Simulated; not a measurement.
The calculation used an electronic-structure code, DFT PBE, scalar-relativistic, plane waves, PAW. Settings: cutoff 420 eV, Γ-centred meshes spaced at most about 0.3 Å⁻¹, and about 0.25 Å⁻¹ or finer for metals (2π included), Gaussian smearing. No spin polarisation.

Each guess is relaxed in cell and atoms at zero pressure, on a coarse mesh first where it starts far from rest and then on a converged one. The steps can't lower the symmetry of the start, but it can rise. Energies are static (0 K, no zero-point motion).

Two unrelaxed guesses for Al₃Ge₂Ru:

A.

```
Al Ge Ru
1.0
     3.35021    0.00000    0.00000
     0.00000    3.35021    0.00000
     0.00000    0.00000   10.60849
Al Ge Ru
3 2 1
Direct
  0.50000 0.50000 0.17872
  0.50000 0.50000 0.50000
  0.50000 0.50000 0.82128
  0.00000 0.00000 0.33344
  0.00000 0.00000 0.66656
  0.00000 0.00000 0.00000
```

B.

```
Al Ge Ru
1.0
     3.23782    0.00000    0.00000
     0.00000    3.23782    0.00000
     0.00000    0.00000   10.82340
Al Ge Ru
3 2 1
Cartesian
  0.0000 0.0000 0.0000
  0.0000 0.0000 7.7339
  0.0000 0.0000 3.0895
  1.6189 1.6189 9.1713
  1.6189 1.6189 1.6521
  1.6189 1.6189 5.4117
```

Question: Which guess leads to the lower structure, and by how much?

Answer: Both fall into one structure. A: P4/mmm at 19.8 Å³/atom → P4/mmm at 16.1 Å³/atom; B: P4/mmm at 18.9 Å³/atom → P4/mmm at 16.1 Å³/atom. Conventional cell: a = 3.123 Å, c = 9.935 Å. Al on a site of symmetry 4/mmm is surrounded by 8 Ge at 2.88 Å, 4 Al at 3.12 Å and 2 Al at 3.60 Å; Al on a site of symmetry 4mm is surrounded by 4 Ru at 2.60 Å, 1 Al at 2.74 Å, 4 Ge at 2.82 Å, 4 Al at 3.12 Å and 1 Al at 3.60 Å; around Ge lie 8 Al at 2.82–2.88 Å, 1 Ru at 3.12 Å, 4 Ge at 3.12 Å and 1 Ge at 3.70 Å; Ru is surrounded by 8 Al at 2.60 Å, 2 Ge at 3.12 Å and 4 Ru at 3.12 Å.

```yaml
crystal:
  lattice:
    - [3.12284, 0.00000, 0.00000]
    - [0.00000, 3.12284, 0.00000]
    - [0.00000, 0.00000, 9.93527]
  atoms:
    - { symbol: Al, position: [0.00000, 0.00000, 0.00000] }
    - { symbol: Al, position: [0.00000, 0.00000, 0.63778] }
    - { symbol: Al, position: [0.00000, 0.00000, 0.36222] }
    - { symbol: Ge, position: [0.50000, 0.50000, 0.81380] }
    - { symbol: Ge, position: [0.50000, 0.50000, 0.18620] }
    - { symbol: Ru, position: [0.50000, 0.50000, 0.50000] }
```

Ends held by symmetry can be saddle points. This end isn't the lowest form computed: that has space group P4mm (No. 99) and lies 32 meV/atom below it. Some types were kept out of the candidates beforehand, so the set may lack a known form.
